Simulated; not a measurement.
## WO$_{3}$: computed properties

These are results of DFT PBE, scalar-relativistic, plane waves, PAW, not measurements.

Plane waves to 420 eV, a k mesh through Γ of 12×12×8 on the computed 8-atom cell and Gaussian smearing (0.10 eV); no spin polarisation.

The structure is relaxed at this level of theory with its symmetry kept, and needn't be the ground state of this composition.

Space group P6_3/mmc (No. 194), hexagonal, a = 5.140 Å, c = 4.849 Å. W is surrounded by 6 O at 1.92 Å; O is surrounded by 2 W at 1.92 Å.

| Quantity | Value |
| --- | --- |
| Volume per atom | 13.86 Å³ |
| Formation energy from the elements' standard states (uncorrected) | -1.854 eV/atom |
| Kohn–Sham band gap | none (metal) |
| Density of states at the Fermi level | 0.2 states/eV per cell |
| Orbital (Löwdin) character within 0.5 eV of the Fermi level | O 2p 89 %, W 5d 10 % |
| Bader charge by site (e) | W (2 in the cell) 3.05, O (6 in the cell) -1.02 |

Spin-orbit coupling is left out, which matters for the bands of heavy elements.

Another cell of WO3 relaxed alike, in I4_1/amd, lies 59 meV/atom lower, so this cell isn't the stable form at this level.

The cell was found from a structure generator's guess, not taken from experiment. Löwdin shares on free-atom orbitals overweight diffuse shells.

Wall times with 8 atoms in the input, where recorded: PBE cell relaxation (2 runs), 49 to 88 s each; PBE single point, 2.6 min. They ran on one thread of Arm Neoverse V1 or Arm Neoverse V2. Launch command: `dft run input.yaml --threads 1 --pin off --max-ram 2560MiB --backend cpu --events-out ev --progress --plain --runs-dir out`. This isn't a like-for-like benchmark. The hosts were shared, and the program was a development build.
